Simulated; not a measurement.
# Zn2S and Zn2O in the anti-cadmium iodide type

These are results of DFT PBE, scalar-relativistic, plane waves, PAW, not measurements. All cells share a 420 eV cutoff and Γ-centred k meshes spaced at most about 0.3 Å⁻¹ (about 0.25 or finer for metals, 2π included). No spin polarisation.

Energies over the elements count from the elements' standard structures at the same level (O₂ as a molecule), with no fitted energy shifts.

Zn2S in the anti-cadmium iodide type (P-3m1 (No. 164); invented) has a = 3.526 Å, c = 4.833 Å, 17.35 Å³/atom, shortest distance 2.52 Å (Zn–S), formation energy -0.23 eV/atom, no gap on its mesh:

```cif
data_structure
_symmetry_space_group_name_H-M 'P 1'
_symmetry_Int_Tables_number 1
_cell_length_a 3.5262
_cell_length_b 3.5262
_cell_length_c 4.8331
_cell_angle_alpha 90.000
_cell_angle_beta 90.000
_cell_angle_gamma 120.000
_cell_volume 52.05
loop_
_atom_site_label
_atom_site_type_symbol
_atom_site_fract_x
_atom_site_fract_y
_atom_site_fract_z
_atom_site_occupancy
Zn1 Zn 0.33333 0.66667 0.30577 1
Zn2 Zn 0.66667 0.33333 0.69423 1
S1 S 0.00000 0.00000 0.00000 1
```

Question: Predict cell, gap and energy of Zn2O in the same type.

Answer: Zn2O (invented) has a = 3.021 Å, c = 4.627 Å, 12.19 Å³/atom, shortest distance 2.18 Å (Zn–O), formation energy -0.74 eV/atom, no gap on its mesh. The volume per atom changes by -29.7 % and the formation energy by -0.51 eV/atom (from unrounded values). The covalent radius goes from 1.05 Å (S) to 0.66 Å (O), a change of -0.39 Å, and the nearest contact of that site goes from 2.52 Å (S–Zn) to 2.18 Å (O–Zn); the electronegativity goes from 2.58 to 3.44. The lowest form of Zn2S computed here is another, C2 (invented), 181 meV/atom lower. The lowest form of Zn2O computed here is another, P3m1 (invented), 75 meV/atom lower.

```
Zn O
1.0
     3.02146    0.00000    0.00000
    -1.51073    2.61666    0.00000
     0.00000    0.00000    4.62653
Zn O
2 1
Cartesian
  1.5107 0.8722 3.3211
  0.0000 1.7444 1.3055
  0.0000 0.0000 0.0000
```

The reference form of S is held partly by dispersion forces, which this level lacks. A cell with a lower form of its own composition isn't stable at this level. Some structure types and database cells were kept out of the candidates from the start, so a known form may be missing.

Replacing sulfur by oxygen shrinks the cell mainly in the plane: a falls from 3.526 to 3.021 Å, c only from 4.833 to 4.627 Å. The in-plane axis follows the size of the anion-centred octahedra, whereas c also spans the gap between facing zinc layers. The coordinates put zinc atoms across this gap about as close as in the metal, which suggests that Zn–Zn bonding helps to set the spacing.

The more negative formation energy of the oxide fits the stronger ionic attraction of the smaller, more electronegative anion. Each formula unit keeps two valence electrons beyond those needed to fill the anion p shell. They probably occupy broad, overlapping bands of zinc 4s and 4p character, which would explain why neither compound shows a gap despite the even electron count.

Binding relative to the elements doesn't establish resistance to disproportionation into zinc metal and the familiar Zn(II) compounds ZnO or ZnS, a likely route given how rare Zn(I) is.
